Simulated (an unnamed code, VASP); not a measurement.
# Cross-check of SnO2 (rutile SnO2, size series) between VASP and the unnamed code

Aim: how closely do two programs agree when they are given the same cell, functional and k mesh? The cell is taken from a series of runs on this material, whose earlier steps may have relaxed, scaled, displaced or heated it; both programs get it as it stands.

Program: the unnamed code. Level of theory: plane waves, with VASP 6.6.1 beside it; revPBE. Results are calculated unless marked as measured.

## Step 1: The starting structure

The cell holds 216 atoms: 72 Sn and 144 O. Its edges and angles: a = 14.211 Å, b = 14.211 Å, c = 12.744 Å, α = 90.0°, β = 90.0°, γ = 90.0°. It derives from SnO2 (rutile), repeated 3×3×4. As first built, before any earlier steps moved the atoms or strained the cell (in the runner's words): rutile SnO2 (cell 4.737, 4.737, 3.186, 90, 90, 90), 3 x 3 x 4 conventional cells; ideal positions.

## Step 2: unnamed code: single point, revPBE

The unnamed code runs on its default PAW (the set named soft_2) files.

With cell and atoms fixed, the geometry can't cause a difference; cores, projectors, grids and the points listed under the comparison can.

File input.yaml:

```yaml
crystal:
  lattice:
    - [14.211, 0.0, 0.0]
    - [0.0, 14.211, 0.0]
    - [0.0, 0.0, 12.744]
  atoms:
    - { symbol: Sn, position: [0.0, 0.0, 0.0] }
    - { symbol: Sn, position: [0.16667, 0.16667, 0.125] }
    - { symbol: O, position: [0.10233, 0.10233, 0.0] }
    - { symbol: O, position: [0.231, 0.231, 0.0] }
    - { symbol: O, position: [0.06433, 0.269, 0.125] }
    - { symbol: O, position: [0.269, 0.06433, 0.125] }
    - { symbol: Sn, position: [0.0, 0.0, 0.25] }
    - { symbol: Sn, position: [0.16667, 0.16667, 0.375] }
    - { symbol: O, position: [0.10233, 0.10233, 0.25] }
    - { symbol: O, position: [0.231, 0.231, 0.25] }
    - { symbol: O, position: [0.06433, 0.269, 0.375] }
    - { symbol: O, position: [0.269, 0.06433, 0.375] }
    - { symbol: Sn, position: [0.0, 0.0, 0.5] }
    - { symbol: Sn, position: [0.16667, 0.16667, 0.625] }
    - { symbol: O, position: [0.10233, 0.10233, 0.5] }
    - { symbol: O, position: [0.231, 0.231, 0.5] }
    - { symbol: O, position: [0.06433, 0.269, 0.625] }
    - { symbol: O, position: [0.269, 0.06433, 0.625] }
    - { symbol: Sn, position: [0.0, 0.0, 0.75] }
    - { symbol: Sn, position: [0.16667, 0.16667, 0.875] }
    - { symbol: O, position: [0.10233, 0.10233, 0.75] }
    - { symbol: O, position: [0.231, 0.231, 0.75] }
    - { symbol: O, position: [0.06433, 0.269, 0.875] }
    - { symbol: O, position: [0.269, 0.06433, 0.875] }
    - { symbol: Sn, position: [0.0, 0.33333, 0.0] }
    - { symbol: Sn, position: [0.16667, 0.5, 0.125] }
    - { symbol: O, position: [0.10233, 0.43567, 0.0] }
    - { symbol: O, position: [0.231, 0.56433, 0.0] }
    - { symbol: O, position: [0.06433, 0.60233, 0.125] }
    - { symbol: O, position: [0.269, 0.39767, 0.125] }
[... 180 atom lines left out ...]
    - { symbol: Sn, position: [0.66667, 0.66667, 0.75] }
    - { symbol: Sn, position: [0.83333, 0.83333, 0.875] }
    - { symbol: O, position: [0.769, 0.769, 0.75] }
    - { symbol: O, position: [0.89767, 0.89767, 0.75] }
    - { symbol: O, position: [0.731, 0.93567, 0.875] }
    - { symbol: O, position: [0.93567, 0.731, 0.875] }
kpoints:
  mp_grid: { grid: [1, 1, 1] }
hamiltonian:
  xc: revpbe
scf:
  occupations: { method: gaussian, width: 0.05 }
output:
  forces: true
```

The run is started by

```sh
dft run input.yaml --threads 8 --pin off --max-ram 15872MiB --backend cpu --events-out ev --progress --plain --runs-dir out
```

Log:

```text
Warning: the atoms were moved onto the symmetric positions of the space group found under crystal.symmetry.tolerance 1.0e-5 (fractional; no operation is sought that the atoms, as they stand in a round, miss by more than twice it, and no atom is moved by as much as it), and the run uses the moved positions. Before a round's move an operation carried an atom to 1.34e-4 Å from where it should land, the largest such dist [...]
[...]
atom  52  O      0.20121115     0.20121115    -0.00000000
  atom  53  O      0.20121115    -0.20121115     0.00000000
  atom  54  O     -0.20121115     0.20121115     0.00000000
  atom  55  Sn    -0.00000000    -0.00000000     0.00000000
  atom  56  Sn     0.00000000     0.00000000    -0.00000000
  atom  57  O     -0.20121115    -0.20121115     0.00000000
  atom  58  O      0.20121115     0.20121115    -0.00000000
  atom  59  O      0.20121115    -0.20121115     0.00000000
  atom  60  O     -0.20121115     0.20121115    -0.00000000
  atom  61  Sn    -0.00000000    -0.00000000     0.00000000
  atom  62  Sn    -0.00000000    -0.00000000     0.00000000
  atom  63  O     -0.20121115    -0.20121115     0.00000000
  atom  64  O      0.20121115     0.20121115    -0.00000000
  atom  65  O      0.20121115    -0.20121115     0.00000000
  atom  66  O     -0.20121115     0.20121115     0.00000000
  atom  67  Sn     0.00000000    -0.00000000     0.00000000
  atom  68  Sn    -0.00000000     0.00000000     0.00000000
  atom  69  O     -0.20121115    -0.20121115     0.00000000
  atom  70  O      0.20121115     0.20121115    -0.00000000
  atom  71  O      0.20121115    -0.20121115     0.00000000
  atom  72  O     -0.20121115     0.20121115     0.00000000
  atom  73  Sn     0.00000000    -0.00000000    -0.00000000
  atom  74  Sn    -0.00000000     0.00000000    -0.00000000
  atom  75  O     -0.20121115    -0.20121115     0.00000000
[...]
atom 209  O      0.20121115    -0.20121115    -0.00000000
  atom 210  O     -0.20121115     0.20121115     0.00000000
  atom 211  Sn    -0.00000000    -0.00000000     0.00000000
  atom 212  Sn    -0.00000000     0.00000000     0.00000000
  atom 213  O     -0.20121115    -0.20121115     0.00000000
  atom 214  O      0.20121115     0.20121115     0.00000000
  atom 215  O      0.20121115    -0.20121115    -0.00000000
  atom 216  O     -0.20121115     0.20121115    -0.00000000
  max |Σ_I F_I| component: 2.69e-15 eV/Å
```

Wall time 44 s (8 threads of Arm Neoverse V2, shared host); peak memory 6.1 GiB.

## Step 3: VASP: single point, revPBE

The same cell, functional, mesh and smearing now go to VASP, with its own data sets.

Lines of VASP's logs that name or quote its potential files are left out.

File INCAR:

```
SYSTEM = SnO2
PREC = Accurate
ENCUT = 520
EDIFF = 1E-06
NELM = 120
ISMEAR = 0
SIGMA = 0.05
LREAL = Auto
ALGO = Normal
GGA = RE
NBANDS = 1087
LORBIT = 11
LWAVE = .FALSE.
LCHARG = .FALSE.
ISIF = 2
LASPH = .TRUE.
GGA_COMPAT = .FALSE.
EFERMI = MIDGAP
```

File POSCAR:

```
SnO2
1.0
   14.2110000000      0.0000000000      0.0000000000
    0.0000000000     14.2110000000      0.0000000000
    0.0000000000      0.0000000000     12.7440000000
Sn O
72 144
Direct
    0.0000000000      0.0000000000      0.0000000000
    0.1666700000      0.1666700000      0.1250000000
    0.0000000000      0.0000000000      0.2500000000
    0.1666700000      0.1666700000      0.3750000000
    0.0000000000      0.0000000000      0.5000000000
    0.1666700000      0.1666700000      0.6250000000
    0.0000000000      0.0000000000      0.7500000000
    0.1666700000      0.1666700000      0.8750000000
    0.0000000000      0.3333300000      0.0000000000
    0.1666700000      0.5000000000      0.1250000000
    0.0000000000      0.3333300000      0.2500000000
    0.1666700000      0.5000000000      0.3750000000
    0.0000000000      0.3333300000      0.5000000000
    0.1666700000      0.5000000000      0.6250000000
    0.0000000000      0.3333300000      0.7500000000
    0.1666700000      0.5000000000      0.8750000000
    0.0000000000      0.6666700000      0.0000000000
    0.1666700000      0.8333300000      0.1250000000
    0.0000000000      0.6666700000      0.2500000000
    0.1666700000      0.8333300000      0.3750000000
    0.0000000000      0.6666700000      0.5000000000
    0.1666700000      0.8333300000      0.6250000000
    0.0000000000      0.6666700000      0.7500000000
    0.1666700000      0.8333300000      0.8750000000
    0.3333300000      0.0000000000      0.0000000000
    0.5000000000      0.1666700000      0.1250000000
    0.3333300000      0.0000000000      0.2500000000
    0.5000000000      0.1666700000      0.3750000000
    0.3333300000      0.0000000000      0.5000000000
    0.5000000000      0.1666700000      0.6250000000
[... 180 atom lines left out ...]
    0.7310000000      0.9356700000      0.6250000000
    0.9356700000      0.7310000000      0.6250000000
    0.7690000000      0.7690000000      0.7500000000
    0.8976700000      0.8976700000      0.7500000000
    0.7310000000      0.9356700000      0.8750000000
    0.9356700000      0.7310000000      0.8750000000
```

File KPOINTS:

```
Automatic mesh
0
Gamma
1 1 1
0 0 0
```

The projector-augmented-wave data sets are Sn_d and O (PBE family, release 64).

The run is started by

```sh
export OMP_NUM_THREADS=3
mpirun -np 1 vasp_gam
```

Log:

```text
[banner, memory and clock lines left out]
running    1 mpi-ranks, on    1 nodes
[...]
Offloading initialized ...    1 GPUs detected
[...]
|                                                                             |
|               ----> ADVICE to this user running VASP <----                  |
|                                                                             |
|     You enforced a specific xc type in the INCAR file but a different       |
|     [... a line on the potential file left out ...]
|     I HOPE YOU KNOW WHAT YOU ARE DOING!                                     |
|                                                                             |

 LDA part: xc-table for (Slater+PW92), standard interpolation
 POSCAR, INCAR and KPOINTS ok, starting setup
[...]
entering main loop
       N       E                     dE             d eps       ncg     rms          rms(c)
DAV:   1     0.567370218610E+05    0.56737E+05   -0.73993E+05  2246   0.306E+03
DAV:   2     0.137853218836E+05   -0.42952E+05   -0.41408E+05  2174   0.941E+02
DAV:   3     0.617784024303E+03   -0.13168E+05   -0.12394E+05  2453   0.388E+02
DAV:   4    -0.136120068253E+04   -0.19790E+04   -0.19290E+04  2476   0.164E+02
[...]
DAV:  14    -0.126025244381E+04   -0.10289E-04   -0.24759E-04  2988   0.207E-02    0.202E-02
DAV:  15    -0.126025244149E+04    0.23182E-05   -0.18704E-05  2572   0.128E-02    0.124E-02
DAV:  16    -0.126025244121E+04    0.28485E-06   -0.45162E-06  1924   0.449E-03
   1 F= -.12602524E+04 E0= -.12602524E+04  d E =-.744181E-79
```

OUTCAR, selected parts (step 3):

```text
  FREE ENERGIE OF THE ION-ELECTRON SYSTEM (eV)
  ---------------------------------------------------
  free  energy   TOTEN  =     -1260.2524412055 eV

  energy  without entropy=    -1260.2524412055  energy(sigma->0) =    -1260.25244121
```

The run ends at a pressure of 14.88 GPa, with forces up to 0.30 eV/Å.

## Step 4: Comparison

Known differences besides the potentials themselves: the unnamed code makes its cores anew for this functional, VASP keeps those of its PBE data sets; the unnamed code takes its cutoff from its data sets, VASP runs at 520 eV. Total energies have different zeros and are not compared.

Compared:

| quantity | unnamed code | VASP | difference |
| --- | --- | --- | --- |
| gap on the k mesh (eV) | 1.350 | 1.339 | +0.011 |

Forces on 7 of the 216 atoms, those with the largest forces and the largest differences (eV/Å; atoms numbered as in POSCAR):

| atom | unnamed code x, y, z | VASP x, y, z |
| --- | --- | --- |
| O107 | 0.201, -0.201, 0.000 | 0.214, -0.214, 0.000 |
| O111 | 0.201, -0.201, 0.000 | 0.214, -0.214, 0.000 |
| O115 | 0.201, -0.201, 0.000 | 0.214, -0.214, 0.000 |
| O119 | 0.201, -0.201, 0.000 | 0.214, -0.214, 0.000 |
| O172 | -0.201, 0.201, 0.000 | -0.214, 0.214, 0.000 |
| O176 | -0.201, 0.201, 0.000 | -0.214, 0.214, 0.000 |
| O184 | -0.201, 0.201, 0.000 | -0.214, 0.214, 0.000 |

The forces differ by 7.3 meV/Å r.m.s., which is 5.2 % of the r.m.s. force of 0.141 eV/Å (both taken over all components). A gap on the mesh is an upper bound, since the band edges may lie between its points.

## Step 5: Results

```yaml
r_m_s_force_difference_single_point_revpbe: 7.3 meV/Å
```

**Reading.** The r.m.s. force difference is 7.3 meV/Å (single point, revPBE), within the 12 meV/Å picked in this series as the mark of a large difference. Such differences can come from data sets, numerical settings and the points named under the comparisons, not from the functional's error against experiment.

[Lines on the potential files, build, host, timing and source positions are cut from VASP's logs without a mark.]

[Logs are printed without paths, hosts, clocks, repeated set-up lines and the standing remarks that a program may print on its own settings, such as how far it seeks lower states.]

[Hosts, paths, dates, database ids (printed as entryN), source tags and the programs' standing remarks are cut or masked in the printed files.]

[VASP runs that did not converge can be left out without a line of their own.]
